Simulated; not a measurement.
**Settings compared: Cu2NiSnS4**

input.yaml:

```yaml
crystal:
  lattice:
    - [0.0, 5.39260688, 0.0]
    - [5.39260688, 0.0, 0.0]
    - [2.69630344, 2.69630344, -5.30701061]
  atoms:
    - { symbol: Cu, position: [0.75, 0.25, 0.5] }
    - { symbol: Cu, position: [0.25, 0.75, 0.5] }
    - { symbol: Ni, position: [0.0, 0.0, 0.0] }
    - { symbol: Sn, position: [0.5, 0.5, 0.0] }
    - { symbol: S, position: [0.62593, 0.62593, 0.25976] }
    - { symbol: S, position: [0.37407, 0.88569, 0.74024] }
    - { symbol: S, position: [0.11431, 0.11431, 0.25976] }
    - { symbol: S, position: [0.88569, 0.37407, 0.74024] }
  symmetry: { tolerance: 0.0003 }
kpoints:
  mp_grid: { grid: [4, 4, 4], shift: [0, 0, 0] }
magnetization:
  spin_polarized: false
scf:
  occupations: { method: fermi_dirac, width: 0.0106 }
hamiltonian:
  pseudopotentials: { kind: paw }
  xc: r2scan
basis:
  ecutwfc: 500
output:
  forces: true
  stress: true
  eigenvalues: true
```

Launch command:

```bash
dft run input.yaml --threads 1 --pin off --max-ram 2560MiB --backend cpu --events-out ev --progress --plain --runs-dir out
```

Origin of the cell: a known structure type with other elements, at an estimated volume, so it need not be a known compound.

Output of this run (shortened):

```
Pseudopotentials: kind: paw
Pseudopotential: Cu, paw, valence charge 19, recommended cutoff 500 eV (meta_gga), Cu.paw
Pseudopotential: Ni, paw, valence charge 18, recommended cutoff 500 eV (meta_gga), Ni.paw
Pseudopotential: Sn, paw, valence charge 14, recommended cutoff 500 eV (meta_gga), Sn.paw
Pseudopotential: S, paw, valence charge 6, recommended cutoff 500 eV (meta_gga), S.paw
Functional definition: r2SCAN
  exchange = r2scan_x(k0 = k0, k1 = k1, a1 = a1)
  correlation = r2scan_c
Crystal: 8 atoms, lattice volume = 154.329 Å³
Basis set: ecut = 500 eV, 3907 PW (Γ), exchange–correlation on 160×160×192 points (64 copies of the dense FFT grid, shifted against one another)
Bands: 57, of which v1, the nominal top of the filled ones, is band 47 counted from 1 (46 counted from 0)
[… 15 lines left out …]
Initial density: superposition of atomic densities (neutral atoms: chi_scale 0, normalization atom), corrected by the library's trained network
Functional: x = r2scan, c = r2scan; τ floored in thin density (d = 2e-4 eV/Å³)
SCF iter   1: F=—  HF=-28772.551686 eV  Δρ=2.70e-2  dr2=8.37e-1  dr2_τ=6.14e-2  defer=4
SCF iter   2: F=—  HF=-28772.592095 eV  Δρ=1.80e-2  dr2=4.98e-1  dr2_τ=3.03e-3  defer=54
SCF iter   3: F=—  HF=-28772.614193 eV  Δρ=1.88e-2  dr2=4.08e-1  dr2_τ=2.39e-3  defer=54
SCF iter   4: F=—  HF=-28772.551127 eV  Δρ=1.01e-2  dr2=1.69e-1  dr2_τ=9.20e-4  defer=54
SCF iter   5: F=—  HF=-28772.550524 eV  Δρ=8.44e-3  dr2=8.42e-2  dr2_τ=5.33e-4  defer=54
SCF iter   6: F=—  HF=-28772.542996 eV  Δρ=3.68e-3  dr2=1.90e-2  dr2_τ=1.26e-4  defer=54
SCF iter   7: F=—  HF=-28772.542179 eV  Δρ=1.57e-3  dr2=3.84e-3  dr2_τ=3.21e-5  defer=54
SCF iter   8: F=—  HF=-28772.542040 eV  Δρ=6.90e-4  dr2=7.08e-4  dr2_τ=3.44e-6  defer=54
SCF iter   9: F=—  HF=-28772.542025 eV  Δρ=2.58e-4  dr2=7.49e-5  dr2_τ=7.20e-7  defer=54
SCF iter  10: F=—  HF=-28772.542052 eV  Δρ=7.14e-5  dr2=5.99e-6  dr2_τ=3.65e-8  defer=54
SCF iter  11: F=-28772.542052 eV  HF=-28772.542052 eV  Δρ=1.01e-5  dr2=7.13e-8  dr2_τ=4.24e-9
SCF 1 converged in 11 iterations: F = -28772.542052 eV  dr2 = 7.13e-8
SCF converged after 11 iterations
Free energy (F): -28772.542052 eV
Harris-Foulkes:  -28772.542052 eV  (|F-HF|=7.24e-8)
Internal energy: -28772.537900 eV  (E = F + TS)
E sigma→0 (E₀):  -28772.539976 eV
Entropy (-TS):   -0.004153 eV (-0.519 meV/atom)
Fermi energy:    8.448568 eV
--- Per-component energies (eV) ---
  E_band       = -1635.664156
  E_kinetic    = 1493.373755
  E_local      = -17756.707797  (includes V_loc(G=0)·N_el)
  E_nonlocal   = 1532.622922
  E_hartree    = 7923.880274
  E_xc         = -982.381393
  E_vxc        = -840.184456  (∫ρ·V_xc dr)
  E_paw        = -11617.741333  (= ΣΔE_a)
  E_vpaw       = -1962.304609  (= ΣTr[D̂ρ^β])
  E_aug_tail   = 0.000526  (compensation charges beyond the density's cutoff)
  E_vtau       = 49.770257  (kinetic-family band-sum trace: ∫τ·v_τ [+ j·A + Jᵃ·Aᵃ] dr)
  E_ewald      = -9364.978822
  E_core_change = -0.606032  (= ΣΔE_core)
  E_smearing   = -0.004153  (= −TS)
  Σ components = -28772.542052   (vs F -28772.542052, Δ=0.00e0)
--- Forces (eV/Å), atoms counted from 1 ---
  atom   1  Cu     0.000000     0.000000     0.000000
[… 2 lines left out …]
  atom   4  Sn     0.000000     0.000000     0.000000
  atom   5  S      0.800860     0.800860    -0.053304
  atom   6  S      0.800860    -0.800860     0.053304
  atom   7  S     -0.800860    -0.800860    -0.053304
  atom   8  S     -0.800860     0.800860     0.053304
  max |Σ_I F_I| component: 2.22e-16 eV/Å
--- Stress (GPa, compression-positive) ---
       -0.985092       0.000000       0.000000
        0.000000      -0.985092       0.000000
       -0.000000       0.000000      -0.882929
  P = ⅓ Tr σ = -0.9510 GPa (-9.510 kbar)
```

The same input was run again with these changes:

1. `kpoints.mp_grid.shift` [0, 0, 0] → [0.5, 0.5, 0.5]; `hamiltonian.hubbard` default → { sites: [{ species: Ni, l: d, u_eff: 5.0 }], double_counting: fll }
2. `scf.occupations.method` fermi_dirac → methfessel_paxton; `scf.occupations.width` 0.0106 → 0.15; `basis.ecutrho_ratio` default → 9
3. `basis.xc_grid` default → 1; `scf.mixing.algorithm` default → anderson; `scf.mixing.beta` default → 0.05; `scf.mixing.ndim` default → 4
4. `accuracy` default → medium; `basis.ecutwfc` 500 → "800 eV"; `scf.lower_state_search` default → standard

```json
{"run": "base", "end": "converged", "SCF iterations": "11", "P (GPa)": "-0.95", "max force component (eV/Å)": "0.801", "moment (μB)": "–", "ΔE(σ→0) (meV/atom)": "0"}
{"run": "1", "end": "converged", "SCF iterations": "18", "P (GPa)": "-0.11", "max force component (eV/Å)": "0.418", "moment (μB)": "–", "ΔE(σ→0) (meV/atom)": "–"}
{"run": "2", "end": "converged", "SCF iterations": "11", "P (GPa)": "-0.96", "max force component (eV/Å)": "0.801", "moment (μB)": "–", "ΔE(σ→0) (meV/atom)": "-0.56"}
{"run": "3", "end": "converged", "SCF iterations": "63", "P (GPa)": "-0.94", "max force component (eV/Å)": "0.798", "moment (μB)": "–", "ΔE(σ→0) (meV/atom)": "-0.14"}
{"run": "4", "end": "converged", "SCF iterations": "12", "P (GPa)": "-0.95", "max force component (eV/Å)": "0.801", "moment (μB)": "–", "ΔE(σ→0) (meV/atom)": "-1.38"}
```

Energies are compared only where functional, datasets, charge and starting cell are the same.

Caveats of the base run: no spin polarisation, so a magnetic state may lie lower; the k mesh is coarse if the cell is a metal.

Run 1: the k mesh keeps only part of the crystal's symmetry.

The base run took 17 s of wall time on 1 CPU thread(s) of a shared host, from the program's own first density.
